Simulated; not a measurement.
Method: DFT PBE, scalar-relativistic, plane waves, PAW. Settings: cutoff 420 eV, Γ-centred meshes spaced at most about 0.3 Å⁻¹, and about 0.25 Å⁻¹ or finer for metals (2π included), Gaussian smearing. No spin polarisation.

Temperature and zero-point effects are left out.

Two forms of Sr₂Al₂O were relaxed alike.

A.

```xyz
5
Lattice="4.3612 0.0000 0.0000 -2.1806 3.7769 0.0000 0.0000 0.0000 8.5165" Properties=species:S:1:pos:R:3 pbc="T T T"
Sr    2.1806    1.2590    2.1980
Sr    0.0000    2.5179    5.2895
Al    0.0000    0.0000    7.7051
Al    2.1806    1.2590    7.3945
O     0.0000    2.5179    2.9625
```

B.

```xyz
10
Lattice="7.9038 0.0000 0.0000 0.0000 4.3400 0.0000 -2.4372 0.0000 7.9177" Properties=species:S:1:pos:R:3 pbc="T T T"
Sr   -0.8436    2.1700    6.3461
Sr    2.4130    0.0000    6.3607
Sr    6.3102    2.1700    1.5716
Sr    3.0536    0.0000    1.5570
Al    5.3760    0.0000    4.1511
Al    1.4403    2.1700    3.6764
Al    0.0906    0.0000    3.7666
Al    4.0263    2.1700    4.2413
O     5.3793    0.0000    0.7642
O     0.0873    0.0000    7.1535
```

Problem. Which is lower in energy, and by how much?

Solution. B is lower, by 107 meV/atom. A has space group P3m1 (No. 156), 28.1 Å³/atom and no gap on its mesh; B has space group P2/m (No. 10), 27.2 Å³/atom and no gap. Counting Al or Sr atoms around O (for each partner element, those within 1.25 times its shortest distance or 1.15 times the sum of covalent radii, where it is the nearest in units of that sum or under 1.3; a plus sign parts groups by distance over the sum of covalent radii), A has O 1+3 and B has O 4. The denser one is the lower, and pressure would at first widen the difference. In A, Sr on its first site has 3 O at 2.63 Å, 1 Al at 3.32 Å, 3 Al at 3.92 Å and 3 Sr at 3.99 Å; Al on its first site is surrounded by 3 Al at 2.54 Å; around O lie 1 Sr at 2.33 Å and 3 Sr at 2.63 Å; 2 more sites not described. In B, around Sr on its first site lie 2 O at 2.50 Å, 6 Al at 3.50–3.69 Å and 4 Sr at 3.91–4.08 Å; Al on its first site is surrounded by 3 Al at 2.56–2.65 Å; around O lie 4 Sr at 2.38–2.50 Å; 2 more sites not described. Origin: A, invented; B, invented, then shaken at random and relaxed again.

A magnetic state wasn't ruled out in cells without spin, among them P3m1, P2/m. Cells relaxed within their symmetry can be saddle points.
